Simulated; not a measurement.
Theory: DFT PBE, scalar-relativistic, plane waves, PAW. Settings: cutoff 420 eV, Γ-centred meshes spaced at most about 0.3 Å⁻¹ (2π included), Gaussian smearing. No spin polarisation.

The zero of energy is the elements' standard structures at the same level; no fitted shifts are applied. The references include grey tin.

Temperature and zero-point effects are left out. Only the structures computed here compete, so a lower one can exist. No dispersion correction is applied, so the spacing and binding between layers, chains or molecules are poorly described. Spin–orbit coupling, which can matter for Hf, is left out. Kohn–Sham gaps at this level usually fall short of measured ones. The reference form of Se is held partly by dispersion forces, which this level lacks.

A search for HfSn3Se8 gave 5 distinct relaxed structures. Coordination counts Se atoms around Hf and Sn (those within 1.25 times the shortest such distance or 1.15 times the sum of covalent radii, 1.27 where that leaves under three). Cells relaxed within their symmetry can be saddle points.

**Question.** Which structure of HfSn3Se8 came out lowest?

**Answer.** The one with Hf and Sn ordered on cadmium iodide sites, space group P-3m1 (No. 164), reached from: Hf and Sn ordered on cadmium iodide sites. It has a = 3.847 Å, c = 28.023 Å, 29.9 Å³/atom, a gap of 0.45 eV on the mesh. Hf is surrounded by 6 Se at 2.70 Å; Sn on a site of symmetry -3m is surrounded by 6 Se at 2.74 Å; Sn on a site of symmetry 3m has 6 Se at 2.74 Å; around Se on its first site lie 3 Sn at 2.74 Å; 3 more sites not described. Its energy over the elements is −0.590 eV/atom. It lies below the elements, which doesn't yet make it stable against other compounds or structures. An observed structure of this formula, if there is one, may be missing.

```cif
data_structure
_symmetry_space_group_name_H-M 'P-3m1'
_symmetry_Int_Tables_number 164
_cell_length_a 3.8466
_cell_length_b 3.8466
_cell_length_c 28.0234
_cell_angle_alpha 90.000
_cell_angle_beta 90.000
_cell_angle_gamma 120.000
_cell_volume 359.09
loop_
_atom_site_label
_atom_site_type_symbol
_atom_site_symmetry_multiplicity
_atom_site_Wyckoff_symbol
_atom_site_fract_x
_atom_site_fract_y
_atom_site_fract_z
_atom_site_occupancy
Hf1 Hf 1 b 0.00000 0.00000 0.50000 1
Sn1 Sn 1 a 0.00000 0.00000 0.00000 1
Sn2 Sn 2 c 0.00000 0.00000 0.25003 1
Se1 Se 2 d 0.66667 0.33333 0.19281 1
Se2 Se 2 d 0.66667 0.33333 0.44490 1
Se3 Se 2 d 0.66667 0.33333 0.69275 1
Se4 Se 2 d 0.66667 0.33333 0.94278 1
```

**Question.** How much higher is the C2/m structure with 30.2 Å³/atom and coordination Hf 6, Sn 6 (reached from: Hf and Sn ordered on cadmium iodide sites)?

**Answer.** 26 meV/atom. Its gap on the mesh is 0.07 eV.

**Question.** How much higher is the P-3m1 structure with 30.0 Å³/atom and coordination Hf 6, Sn 6 (reached from: Hf and Sn ordered on cadmium iodide sites)?

**Answer.** 40 meV/atom. Its gap on the mesh is 0.27 eV.

Some structure types and database cells were kept out of the candidates from the start, so a known form may be missing.
